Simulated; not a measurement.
# CdS: a single-point run

The task is a single-point run on CdS. The structure is shown as the input types it. The cell is built on a prototype (CsCl type) and needn't be the phase found in nature.

Program: an electronic-structure code. Level of theory: density functional or hybrid calculation with the settings of its input, plane waves (as first typed). These are calculated values, not measurements.

3 further runs of the same task are left out: 2 for a known fault of the program, 1 that didn't finish.

## (1) Starting point

The structure is cubic, space group Pm-3m (No. 221). The conventional cell has a = 3.387 Å, b = 3.387 Å, c = 3.387 Å, α = 90.00°, β = 90.00°, γ = 90.00°. Cd (site symmetry m-3m) is surrounded by 8 S at 2.93 Å. S (site symmetry m-3m) has 8 Cd at 2.93 Å as nearest neighbours.

As a file:

```xyz
2
Lattice="3.3869 0.0000 0.0000 0.0000 3.3869 0.0000 0.0000 0.0000 3.3869" Properties=species:S:1:pos:R:3 pbc="T T T"
Cd    0.0000    0.0000    0.0000
S     1.6935    1.6935    1.6935
```

## (2) The calculation

Contents of input.yaml:

```yaml
crystal:
  lattice:
    - [3.386908614, 0.0, 0.0]
    - [0.0, 3.386908614, 0.0]
    - [0.0, 0.0, 3.386908614]
  atoms:
    - { symbol: Cd, position: [0.0, 0.0, 0.0] }
    - { symbol: S, position: [0.5, 0.5, 0.5] }
kpoints:
  mp_grid: { grid: [6, 6, 6] }
hamiltonian:
  xc: pbesol
scf:
  occupations: { method: fermi_dirac, width: 0.02 }
  n_extra_bands: 4
  max_iter: 93
output:
  forces: true
  stress: true
  eigenvalues: true
basis:
  ecutwfc: 40
```

The run is started by

```sh
dft run input.yaml --threads 4 --pin off --max-ram 3686MiB --backend cpu --events-out ev --progress --plain --runs-dir out
```

Output, shortened:

```text
Warning: basis.ecutwfc = 40 eV is below the records' recommended 420 eV, and the density's cutoff is lower with it unless basis.ecutrho_ratio is high enough to keep the records' density cutoff: compare with a run at a higher cutoff
Warning: RAYON_NUM_THREADS=4 ignored (pool sized by the plan → 4); use --threads N
scf.n_extra_bands = 4 over 13 filled bands (N_el = 26.0): the run solves 17 bands
[...]
Pseudopotentials: kind: paw
Pseudopotential: Cd, paw, valence charge 20, recommended cutoff 420 eV (normal), Cd.paw
Pseudopotential: S, paw, valence charge 6, recommended cutoff 420 eV (normal), S.paw
Functional definition: PBEsol
[...]
Crystal: 2 atoms, lattice volume = 38.852 Å³
Basis set: ecut = 40 eV, 27 PW (Γ), exchange–correlation on 16×16×16 points (8 copies of the dense FFT grid, shifted against one another)
Bands: 17, of which v1, the nominal top of the filled ones, is band 13 counted from 1 (12 counted from 0)
Symmetry: 48 space group operations
Space group: Pm-3m (ITA 221), of the structure as read, at distance tolerance 3.4e-5 Å
k-points: 20 of 216
[...]
SCF iter   1: F=—  HF=-8476.413205 eV  |F-HF|=—  |Δ(HF+E_count)|=         —  Δρ=1.78e0  dr2=1.28e3  ethr=1.77e-3  ⟨swp⟩=1.0  Hψ=461  notcnv=0
[...]
SCF iter   8: F=-7417.374159 eV  HF=-7417.374159 eV  |F-HF|=1.10e-9  |Δ(HF+E_count)|=   5.05e-7  Δρ=2.04e-6  dr2=1.56e-9  ethr=3.85e-10  ⟨swp⟩=2.5  Hψ=1107  notcnv=0
[...]
SCF converged after 8 iterations
Free energy (F): -7417.374159 eV
[...]
E sigma→0 (E₀):  -7417.373586 eV
Entropy (-TS):   -0.001147 eV (-0.574 meV/atom)
Fermi energy:    29.530265 eV
[...]
--- Forces (eV/Å), atoms counted from 1 ---
  atom   1  Cd    -0.00000000     0.00000000    -0.00000000
  atom   2  S      0.00000000     0.00000000     0.00000000
[...]
--- Stress (GPa, compression-positive) ---
    -3941.793824       0.000000       0.000000
        0.000000   -3941.793824      -0.000000
        0.000000      -0.000000   -3941.793824
  P = ⅓ Tr σ = -3941.7938 GPa (-39417.938 kbar)
--- Band table (eV; the first three rows and the last of 20) ---
  k-point 0: bands = ["-130.3534", "-74.7267", "-74.7267", "-74.7267", "9.2918", "9.2918", "9.2918", "10.2354", "17.0541", "17.0541", "20.2061", "26.7988", "26.7988", "26.7988", "37.8354", "37.8354", "37.8354"]
[...]
```

Wall time 0.3 s (4 threads of Intel Xeon Platinum 8559C (Emerald Rapids), shared host); peak memory 0.31 GiB.

## (3) Can this be trusted?

The run converged and reported no error, with warnings (cutoff below recommended). It gives a pressure of -3942 GPa, which is large.

In the input, basis.ecutwfc is 40. With so few plane waves the basis is incomplete by a wide margin. The potentials' recommended cutoff is 420 eV.

To check: delete basis.ecutwfc (the default then holds).

## (4) A check with that setting changed

Besides the cure, the input differs in scf.max_iter.

input.yaml, as its differences from that of step 2:

```diff
@@ -15,3 +15,2 @@
   n_extra_bands: 4
-  max_iter: 93
 output:
@@ -20,3 +19 @@
   eigenvalues: true
-basis:
-  ecutwfc: 40
```

The run is started by

```sh
dft run input.yaml --threads 4 --pin off --max-ram 3686MiB --backend cpu --events-out ev --progress --plain --runs-dir out
```

From the output:

```text
[...]
Basis set: ecut = 420 eV, 751 PW (Γ), exchange–correlation on 48×48×48 points (8 copies of the dense FFT grid, shifted against one another)
[...]
k-points: 20 of 216
[...]
SCF iter   1: F=—  HF=-9069.039781 eV  |F-HF|=—  |Δ(HF+E_count)|=         —  Δρ=4.89e-3  dr2=1.14e-2  ethr=1.77e-3  ⟨swp⟩=4.8  Hψ=1608  notcnv=0
preconditioner: auto → none  [insulator: Δε(μ)=0.192 eV  Ē_g=12.293 eV  σ=0.020 eV  W_gap=0.69  n_scr=6 (ndim 8)  ℏωp=25.3 eV  f_vac=0.000  D(μ)=3.24/eV (n_scr^D=32)  ε∞_Penn≈5.2]
SCF iter   2: F=—  HF=-9069.037005 eV  |F-HF|=—  |Δ(HF+E_count)|=   2.78e-3  Δρ=2.36e-3  dr2=2.04e-3  ethr=4.39e-5  ⟨swp⟩=2.7  Hψ=770  notcnv=0
[...]
SCF iter   5: F=-9069.036428 eV  HF=-9069.036428 eV  |F-HF|=1.78e-8  |Δ(HF+E_count)|=   1.74e-7  Δρ=9.38e-6  dr2=3.53e-8  ethr=2.27e-9  ⟨swp⟩=2.5  Hψ=526  notcnv=0
SCF iter   6: F=-9069.036428 eV  HF=-9069.036428 eV  |F-HF|=8.00e-11  |Δ(HF+E_count)|=   2.31e-9  Δρ=8.13e-7  dr2=1.94e-10  ethr=1.36e-10  ⟨swp⟩=2.0  Hψ=1102  notcnv=0
[...]
SCF converged after 6 iterations
Free energy (F): -9069.036428 eV
[...]
E sigma→0 (E₀):  -9069.034517 eV
[...]
Fermi energy:    11.165299 eV
[...]
  P = ⅓ Tr σ = -2.6084 GPa (-26.084 kbar)
[...]
```

Wall time 0.35 s (4 threads of Intel Xeon Platinum 8559C (Emerald Rapids), shared host); peak memory 0.35 GiB.

```csv
run,ending,energy change,pressure (GPa),gap (eV),force (eV/Å),cycles,time
first try,converged,+825.83 eV/atom,-3941.8,0.00,0.00,8,0.3 s
second try,converged,0,-2.6,0.00,0.00,6,0.35 s
```

## (5) Summary of results

| quantity | value |
| --- | --- |
| first try | converged, 8 SCF cycles |
| fault in the input | cutoff far too low |
| second try | converged, 6 SCF cycles |
| energy (zero set by the potentials) | -9069.0364 eV |
| pressure | -2.61 GPa |
| gap on the mesh | none (metal on this mesh) |
| largest force | 0.000 eV/Å |

What this shows: Both runs converge, but the first lies +825.83 eV/atom from the second; on mending, the pressure goes from -3941.8 to -2.6 GPa. The second, on usual settings, is the one to trust of the two, though its own convergence isn't tested here.
